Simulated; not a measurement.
**WS2: the band gap up the ladder of functionals**

One table from this session's results is given with a row withheld; the runs are named, their logs left out.

Code: an electronic-structure code. PAW datasets, plane waves. All values are calculated for a non-magnetic cell, which may be hypothetical.

**The cell**

The cell was relaxed beforehand with r2SCAN+rVV10.

The sheet's in-plane cell has a = 3.170 Å, b = 3.170 Å (γ = 120.0°), and its outermost atoms lie 9.38 Å apart along the normal. Near W stand 6 S at 2.41 Å; near S stand 3 W at 2.41 Å.

The structure in full:

```cif
data_structure
_symmetry_space_group_name_H-M 'P 1'
_symmetry_Int_Tables_number 1
_cell_length_a 3.1697
_cell_length_b 3.1697
_cell_length_c 43.9001
_cell_angle_alpha 90.000
_cell_angle_beta 90.000
_cell_angle_gamma 120.000
_cell_volume 381.98
loop_
_atom_site_label
_atom_site_type_symbol
_atom_site_fract_x
_atom_site_fract_y
_atom_site_fract_z
_atom_site_occupancy
W1 W 0.33333 0.66667 0.24760 1
S1 S 0.66667 0.33333 0.28321 1
S2 S 0.66667 0.33333 0.21202 1
W2 W 0.66667 0.33333 0.39021 1
S3 S 0.33333 0.66667 0.42580 1
S4 S 0.33333 0.66667 0.35460 1
```
Periodic in the plane only; c spans the vacuum.

The first run:

Contents of input.yaml:

```yaml
crystal:
  lattice:
    - [3.1697107509, 0.0, 0.0]
    - [-1.5848553754, 2.7450500329, 0.0]
    - [0.0, 0.0, 43.9001414432]
  atoms:
    - { symbol: W, position: [0.3333333333, 0.6666666667, 0.2476046569] }
    - { symbol: S, position: [0.6666666667, 0.3333333333, 0.2832072724] }
    - { symbol: S, position: [0.6666666667, 0.3333333333, 0.212015839] }
    - { symbol: W, position: [0.6666666667, 0.3333333333, 0.3902065] }
    - { symbol: S, position: [0.3333333333, 0.6666666667, 0.4257953179] }
    - { symbol: S, position: [0.3333333333, 0.6666666667, 0.3546038845] }
  periodic: [true, true, false]
kpoints:
  mp_grid: { grid: [12, 12, 1] }
  band_path:
    path:
      - [0, 0, 0]
      - [0.5, 0, 0]
      - [0.3333333333333, 0.3333333333333, 0]
      - [0, 0, 0]
    npoints: 10
hamiltonian:
  xc: pbe
scf:
  occupations: { method: fermi_dirac, width: 0.02 }
  n_extra_bands: 5
output:
  forces: true
  stress: true
  eigenvalues: true
  write_density: true
  write_potential: true
  elf: true
  volumetric_format: npy
```

Command:

```console
$ dft run input.yaml --threads 4 --pin off --max-ram 5529MiB --backend cpu --events-out ev --progress --plain --runs-dir out
```

Steps of the session up to this table: PBE bands along the symmetry lines; r2SCAN at the same geometry; HSE06 at the same geometry; PBE+SOC; Single point with PBE0; Single point with LDA; r2SCANh.

One table of the session follows, with a row left open; its other results are not shown here.

| level | gap (eV) |
| --- | --- |
| PBE | 1.46 |
| r2SCAN | 1.55 |
| HSE06 | 1.95 |
| PBE+SOC | ? |
| PBE0 | 2.61 |
| LDA | 1.41 |
| r2SCANh | 2.00 |

Q: Estimate the row for PBE+SOC from the others.

**Answer.** gap (eV): 1.40. In the column «gap (eV)» it is the lowest.

Meshes: PBE 12×12×1, r2SCAN 12×12×1, HSE06 6×6×1, PBE+SOC 12×12×1, PBE0 6×6×1, LDA 12×12×1, r2SCANh 6×6×1

In words: PBE+SOC gives the least gap, 1.40 eV, and PBE0 the largest, 2.61 eV. PBE reaches 75 % of the HSE06 value, and r2SCAN 80 %. PBE0 lies 0.66 eV above HSE06, which differs from it by screening the long-range exchange.

Limits of these values: Warnings in the runs' records: stress exchange threshold loose, stress scf threshold loose.

Cost: 7 timed runs behind this (inputs of 6 atoms) needed 4.8 s to 6.5 min of wall time each (median 43 s), on 4 threads of Arm Neoverse V2. Of these: LDA single point, 4.8 s; PBE band structure, 7.2 s; r2SCAN single point, 11 s; HSE06 single point, 1.8 min; PBE0 single point, 1.9 min; r2SCANh single point, 6.5 min. The times give a sense of scale, and aren't a controlled comparison. The hosts were shared, and the program was a development build.
